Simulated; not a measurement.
Computed with an electronic-structure code, DFT PBE, scalar-relativistic, plane waves, PAW. All cells share a 420 eV cutoff and Γ-centred k meshes spaced at most about 0.3 Å⁻¹ (about 0.25 or finer for metals, 2π included). No spin polarisation.

These are static total energies at zero pressure.

Compare these two cells of NaAl₃O, each relaxed at this level.

A.

Space group R3m:H (No. 160). a = 7.583 Å, b = 7.583 Å, c = 5.628 Å, α = 90.00°, β = 90.00°, γ = 120.00°
| atom | site | symmetry | x | y | z |
| --- | --- | --- | --- | --- | --- |
| Na | 3a | 3m | 0.0000 | 0.0000 | 0.9758 |
| Al | 9b | .m | 0.1331 | 0.8669 | 0.4660 |
| O | 3a | 3m | 0.0000 | 0.0000 | 0.3601 |

B.

Space group Cmmm (No. 65). a = 6.025 Å, b = 9.042 Å, c = 3.515 Å, α = 90.00°, β = 90.00°, γ = 90.00°
| atom | site | symmetry | x | y | z |
| --- | --- | --- | --- | --- | --- |
| Na | 2c | mmm | 0.5000 | 0.0000 | 0.5000 |
| Al | 2d | mmm | 0.0000 | 0.0000 | 0.5000 |
| Al | 4e | ..2/m | 0.2500 | 0.7500 | 0.0000 |
| O | 2a | mmm | 0.0000 | 0.0000 | 0.0000 |

Task: Which form is favoured at zero pressure, and by what margin per atom?

Result: A is lower, by 0.38 eV/atom. A has space group R3m (No. 160), 18.7 Å³/atom and no gap on its mesh; B has space group Cmmm (No. 65), 19.1 Å³/atom and no gap. Counting Al or Na atoms around O (for each partner element, those within 1.25 times its shortest distance or 1.15 times the sum of covalent radii, where it is the nearest in units of that sum or under 1.3), A has O 4 and B has O 2. In A, Na is surrounded by 1 O at 2.16 Å, 3 Al at 2.81 Å and 6 Al at 3.27–3.36 Å; around Al lie 1 O at 1.85 Å, 1 Na at 2.81 Å, 6 Al at 2.98–3.03 Å and 2 Na at 3.27–3.36 Å; O has 3 Al at 1.85 Å and 1 Na at 2.16 Å. In B, around Na lie 2 Al at 3.01 Å, 8 Al at 3.24 Å, 4 O at 3.49 Å and 2 Na at 3.51 Å; around Al on a site of symmetry mmm lie 2 O at 1.76 Å, 2 Na at 3.01 Å, 8 Al at 3.24 Å and 2 Al at 3.51 Å; O is surrounded by 2 Al at 1.76 Å, 4 Al at 2.72 Å and 4 Na at 3.49 Å; 1 more site not described. Both come from invented guesses.

Cells relaxed within their symmetry can be saddle points.
